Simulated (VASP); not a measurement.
Write the native input for VASP 6.6.1 that does the following.

```yaml
Task: single point
Functional: PBE
Potentials_or_basis: VASP PAW PBE potentials, release 64 (Nb_sv)
Cutoff: 520 eV
k_mesh: 13 × 13 × 13
Occupations: fermi-dirac, width 0.03 eV
Spin: no spin polarisation
Dipole_correction: no
Further_INCAR_settings: ALGO = Fast; EDIFF = 1e-06; NBANDS = 12
```

The structure of Nb lies in POSCAR:

```
Nb
1.0
    2.7167583790      0.0000000000      0.0000000000
    0.0000000000      2.7167583790      0.0000000000
    0.0000000000      0.0000000000      2.7167583790
Nb
1
Direct
    0.0000000000      0.0000000000      0.0000000000
```

This isn't the form of Nb at room conditions, which is bcc.

One way to write it, as run:

INCAR

```
PREC = Accurate ; ENCUT = 520
EDIFF = 1E-6 ; ISMEAR = -1
SIGMA = 0.03 ; LREAL = F
LASPH = T ; NELM = 60
ALGO = Fast ; ISIF = 2
LWAVE = F ; LCHARG = T
GGA = PE ; LELF = T
LVHAR = T ; NBANDS = 12
```

KPOINTS

```
Automatic mesh
0
Gamma
  13 13 13
```

Potentials or basis: VASP PAW PBE potentials, release 64 (Nb_sv).

Launch:

```bash
$ cat potpaw_PBE.64/Nb_sv/POTCAR > POTCAR
$ mpirun -np 1 vasp_std > vasp.out
```

Results of the run:

```json
{"Pressure": "-0.2 GPa", "Band gap on the k mesh": "none (metal or under the smearing width)"}
```

Wall time 14 s on 1 thread of Intel(R) Xeon(R) Platinum 8559C (Emerald Rapids), with other jobs on the host, peak memory 0.13 GiB.
